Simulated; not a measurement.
These are results of an electronic-structure code, DFT PBE, scalar-relativistic, plane waves, PAW, not measurements. Each cell gets a short relaxation within its symmetry: 420 eV, a coarse mesh through Γ, smearing of 0.2 eV, at most 16 steps to 0.08 eV/Å and 0.8 GPa. No spin polarisation. Energies are free energies per atom, good to about 0.1 eV/atom between metallic cells, end volumes are rough, and groups of ends are read at 0.1 Å.

Two trial cells of Hf₂Cl₅, not yet relaxed:

A.

```
CELL_PARAMETERS angstrom
4.45000 0.00000 0.00000
0.00000 14.30000 0.00000
0.00000 0.00000 5.48000
ATOMIC_POSITIONS crystal
Hf 0.00000 0.85120 0.10830
Hf 0.00000 0.14880 0.10830
Hf 0.50000 0.35120 0.89170
Hf 0.50000 0.64880 0.89170
Cl 0.00000 0.85430 0.46900
Cl 0.00000 0.14570 0.46900
Cl 0.00000 0.00000 0.99900
Cl 0.50000 0.18110 0.00300
Cl 0.50000 0.81890 0.00300
Cl 0.50000 0.35430 0.53100
Cl 0.50000 0.64570 0.53100
Cl 0.50000 0.50000 0.00100
Cl 0.00000 0.31890 0.99700
Cl 0.00000 0.68110 0.99700
```

B.

```
CELL_PARAMETERS angstrom
7.80000 -2.30000 0.00000
7.80000 2.30000 0.00000
-0.06772 0.00000 4.84953
ATOMIC_POSITIONS crystal
Hf 0.85400 0.85400 0.96000
Hf 0.14600 0.14600 0.04000
Cl 0.86000 0.86000 0.50000
Cl 0.14000 0.14000 0.50000
Cl 0.00000 0.00000 0.00000
Cl 0.30500 0.30500 0.03000
Cl 0.69500 0.69500 0.97000
```

Question: Compare their energies before and after the relaxation.

Answer: As given, B is lower by 0.62 eV/atom. Relaxed, both fall into the same structure. A goes from Pmmn at 24.9 Å³/atom to Cmmm at 26.2 Å³/atom and gains 1.01 eV/atom. B goes from C2/m at 24.9 Å³/atom to Cmmm at 26.2 Å³/atom and gains 0.39 eV/atom. The closest pair in A goes from Hf–Cl at 1.98 Å to Hf–Cl at 2.48 Å. The closest pair in B goes from Hf–Cl at 2.23 Å to Hf–Cl at 2.49 Å. At the end, in A: Hf has 6 Cl at 2.48–2.58 Å; Cl on a site of symmetry m2m is surrounded by 2 Hf at 2.48 Å; around Cl on a site of symmetry mmm lie 2 Hf at 2.58 Å; 1 more site not described.

These runs have no spin–orbit coupling, which can matter for Hf.

Of two of the runs behind this (PBE cell relaxation; inputs of 7 to 14 atoms), the shorter took 2.3 min of wall time and the longer 6.3 min, on one thread of Arm Neoverse V2. Launch command: `dft run input.yaml --threads 1 --pin off --max-ram 2560MiB --backend cpu --events-out ev --progress --plain --runs-dir out`. The hosts were shared, and the program was a development build.
